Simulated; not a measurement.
**Relaxation of YSi2**

Aim: in YSi2, a borrowed structure type, volume estimated, relax cell and atoms, then read levels, charges and fields where it ends.

Computed, not measured: unnamed code, DFT, r2SCAN, no spin polarisation, plane waves, PAW.

The structure is hexagonal, space group P6/mmm (No. 191). Conventional cell: a = 4.088 Å, b = 4.088 Å, c = 3.992 Å, α = 90.00°, β = 90.00°, γ = 120.00°. Si (site symmetry -6m2) is surrounded by 3 Si at 2.36 Å and 6 Y at 3.09 Å. Y (site symmetry 6/mmm) has 12 Si at 3.09 Å as nearest neighbours.

Symmetry-reduced, conventional setting; the input below types the cell that was run:

```cif
data_structure
_symmetry_space_group_name_H-M 'P6/mmm'
_symmetry_Int_Tables_number 191
_cell_length_a 4.0880
_cell_length_b 4.0880
_cell_length_c 3.9919
_cell_angle_alpha 90.000
_cell_angle_beta 90.000
_cell_angle_gamma 120.000
_cell_volume 57.77
loop_
_atom_site_label
_atom_site_type_symbol
_atom_site_symmetry_multiplicity
_atom_site_Wyckoff_symbol
_atom_site_fract_x
_atom_site_fract_y
_atom_site_fract_z
_atom_site_occupancy
Si1 Si 2 d 0.33333 0.66667 0.50000 1
Y1 Y 1 a 0.00000 0.00000 0.00000 1
```

The first density is read from a saved solution for the starting cell.

The structure above is the start of the run; the results belong to its end.

| quantity | value |
| --- | --- |
| moves | 2 |
| energy gained | 0.3 meV/atom |
| largest move | 0.00 Å |
| space group (0.01 Å), before / after | P6/mmm / P6/mmm |
| cell | a = 4.077 Å, b = 4.077 Å, c = 3.985 Å, α = 90.00°, β = 90.00°, γ = 60.00° |
| volume | 19.12 Å³/atom (-0.7 %) |
| pressure at the end | -0.01 GPa |
| character | metal |
| density of states, mean within 0.25 eV of the Fermi level | 1.8 per eV per cell |
| Bader charges | Si -0.81, Y +1.63 e |

In words: The volume shrank by 0.7 %, and the atoms end where they began within the cell. The run held to 24 symmetry operations, so a lower structure without them is not ruled out. It is a metal; within 0.25 eV of the Fermi level the density of states averages 1.8 per eV per cell, mostly Si p (39 %), Y d (34 %) and Si s (17 %). Y loses most charge (+1.63 e on average) and Si gains most (-0.81 e).

Which input would start the first run of this session?

The input that was used; it is not the only one that fits:

The input, input.yaml:

```yaml
crystal:
  lattice:
    - [2.043996, 3.540302, 0.0]
    - [-2.043996, 3.540302, 0.0]
    - [0.0, 0.0, 3.991884]
  atoms:
    - { symbol: Si, position: [0.3333, 0.3334, 0.5] }
    - { symbol: Si, position: [0.6666, 0.6667, 0.5] }
    - { symbol: "Y", position: [0.0, 0.0, 0.0] }
  symmetry: { tolerance: 0.0003 }
kpoints:
  mp_grid: { grid: [10, 10, 9], shift: [0, 0, 0] }
magnetization:
  spin_polarized: false
scf:
  occupations: { method: fermi_dirac }
  lower_state_search: "off"
hamiltonian:
  pseudopotentials: { kind: paw }
  xc: r2scan
basis:
  ecutwfc: 500
  fft_grid_basis: typed
relax:
  max_steps: 40
  cell: { p_target: 0.0 }
output:
  forces: true
  stress: true
  eigenvalues: true
  bader: true
  populations: true
  elf: true
  write_potential: true
  volumetric_format: npy
  dos:
    e_range: [-12, 8]
    de: 0.05
    projected: { site_lists: { Si: [Si], "Y": ["Y"] } }
  write_density: true
checkpoint:
  read: saved_state
```

Command:

```sh
> dft run input.yaml --threads 2 --pin off --max-ram 2560MiB --backend cpu --events-out ev --progress --plain --runs-dir out
```

Timing: the run behind this (3 atoms in its input) needed 22 s of wall time on 2 threads of Arm Neoverse V2, with a peak memory of 0.5 GiB. The host was shared, and the program was a development build.
